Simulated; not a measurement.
Computed with DFT PBE, scalar-relativistic, plane waves, PAW. All cells share a 420 eV cutoff and Γ-centred k meshes spaced about 0.3 Å⁻¹ or finer (0.25 for metals, 2π included). No spin polarisation.

These relaxed cells of Ga₂SbN₃ both derive from the zinc-blende structure, more or less distorted, and differ in how Ga and Sb are arranged on its sites.

Cell 1.

```
CELL_PARAMETERS angstrom
-1.62871 5.34251 2.37976
1.62871 -5.34251 2.37976
1.62871 5.34251 -2.37976
ATOMIC_POSITIONS crystal
Ga 0.32464 0.99742 0.32721
Ga 0.67021 0.99742 0.67279
Sb 0.01738 0.01738 0.00000
N 0.69002 0.19002 0.50000
N 0.08106 0.27388 0.80719
N 0.46669 0.27388 0.19281
```

Cell 2.

```
CELL_PARAMETERS angstrom
3.25246 0.00000 0.00000
-1.62623 2.81671 0.00000
0.00000 0.00000 9.17393
ATOMIC_POSITIONS crystal
Ga 0.66667 0.33333 0.32919
Ga 0.33333 0.66667 0.04324
Sb 0.00000 0.00000 0.67994
N 0.66667 0.33333 0.55295
N 0.33333 0.66667 0.27256
N 0.00000 0.00000 0.99212
```

Task: Which ordering is lower in energy, and by how much?

Result: Cell 2 (P3m1) is lower; cell 1 (Imm2) lies 21 meV/atom higher. Cell 2, 14.0 Å³/atom, no gap on its mesh: Ga on its first site is surrounded by 4 N at 1.95–2.05 Å; Ga on its second site has 3 N at 1.94 Å and 1 N at 2.10 Å; Sb has 3 N at 2.21 Å; around N on its first site lie 1 Ga at 2.05 Å and 3 Sb at 2.21 Å; 2 more sites not described. Cell 1, 13.8 Å³/atom, no gap on its mesh: Ga has 4 N at 1.95–2.06 Å; Sb has 2 N at 2.25 Å and 2 N at 2.39 Å; N on a site of symmetry mm2 is surrounded by 2 Ga at 2.06 Å and 2 Sb at 2.25 Å; around N on a site of symmetry m lie 3 Ga at 1.95–1.96 Å and 1 Sb at 2.39 Å. Another cell of the search lies lower still, by 71 meV/atom.

For metals, differences of a few meV/atom aren't resolved. No dispersion correction is applied, so the spacing and binding between layers, chains or molecules are poorly described (P3m1), and this can change margins and order among such cells. Spin–orbit coupling, which can matter for Sb, is left out. The zero gap of Imm2 may come from the functional, which often closes small gaps. Cells relaxed within their symmetry can be saddle points. Other orderings may lie lower.

Time and hardware: 3 of the runs behind this (PBE cell relaxation; inputs of 6 to 12 atoms) needed 81 s to 5.9 min of wall time each, on one thread of Intel Xeon Platinum 8375C (Ice Lake). Launch command: `dft run input.yaml --threads 1 --pin off --max-ram 2560MiB --backend cpu --events-out ev --progress --plain --runs-dir out`. The hosts were shared with other jobs. The program was a development build.
